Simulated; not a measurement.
**FeBiO₃ under strain — electric field gradients**

The cell is a COD entry, relaxed with PBE at fixed cell and then changed (z stretched by 2 %, ions relaxed).

```xyz
10
Lattice="2.7899 1.6107 4.7165 -2.7899 1.6107 4.7165 0.0000 -3.2215 4.7165" Properties=species:S:1:pos:R:3 pbc="T T T"
Fe    0.0000    0.0000   11.0887
Fe    0.0000    0.0000    4.0139
Bi    0.0000    0.0000    0.0091
Bi    0.0000    0.0000    7.0838
O    -1.1518   -1.0989    5.3758
O    -0.3758    1.5469    5.3758
O     1.5276   -0.4480    5.3758
O    -2.4141   -0.0638    7.7340
O     1.2623   -2.0587    7.7340
O     1.1518    2.1226    7.7340
```

Sites (sets of like atoms) are named by element and the number of their first atom in this list.

All values are calculated (DFT, PBE, plane waves and PAW, scalar-relativistic, collinear spin, 420 eV cutoff, Γ-centred 8×8×8 k-points, Fermi–Dirac smearing 0.05 eV), not measured. Start moments as typed (μB): 5 on each Fe, none on the rest. The program fits them to the shells of the files, so those used differ somewhat.

V_zz is the principal component of the electric field gradient with the largest magnitude, η = (V_xx − V_yy)/V_zz and C_Q = eQV_zz/h.

²⁰⁹Bi: I = 9/2, Q = -516.0 mb; 17O: I = 5/2, Q = -25.58 mb. Quadrupole moments are those of Pyykkö's year-2017 table.

Problem. What field gradients does the calculation give at each kind of site?

Solution. 

| site | atoms (order as listed) | first shell | V_xx, V_yy, V_zz (10²¹ V/m²) | η | C_Q (MHz) |
| --- | --- | --- | --- | --- | --- |
| Fe | 1, 2 | 6 O at 1.98–2.09 Å | -0.32, -0.32, 0.65 | 0.00 | – |
| Bi | 3, 4 | 6 O at 2.33–2.50 Å | 8.92, 8.92, -17.83 | 0.00 | 222 |
| O | 5, 6, 7, 8, 9, 10 | 2 Fe at 1.98–2.09 Å, 2 Bi at 2.33–2.50 Å; also 1 Bi at 3.23 Å | 0.61, 3.15, -3.77 | 0.67 | 2.33 |

An axis of threefold or higher order runs through Fe and Bi, so V_zz lies along it and η is zero.

Fe has no stable isotope with a ground-state quadrupole moment in the table, so no C_Q is given.

Runs of this kind can end above the lowest electronic state. The run finds no gap above 0.1 eV (a metal, or nearly one), so the gradients can move by 10 % or more with the k-mesh. Spin–orbit coupling is left out, which by the program's warning shifts gradients at and beside heavy atoms such as Bi by some per cent, and by up to a factor of two. Semilocal functionals can leave a metal where correlation in the d or f shell opens a gap in the real compound, and that would change the values at and beside Fe. With these PAW files V_zz is typically within 2 to 3 % of all-electron values, but misses above 10 % occur on Fe. Measured BiFeO3 orders antiferromagnetically, but in this run all moments are parallel, as the start or the cell imposes: fields and spin densities carried over to other atoms belong to this order alone, and gaps, moments and gradients can differ too.

Cost: the run behind this (10 atoms in its input) took 4.2 min of wall time on 4 threads of Intel Xeon Platinum 8488C (Sapphire Rapids), with a peak memory of 1.3 GiB. Command: `dft run input.yaml --threads 4 --pin off --max-ram 8192MiB --backend cpu --events-out ev --progress --plain --runs-dir out`. The host was shared with other jobs. The program was a development build.
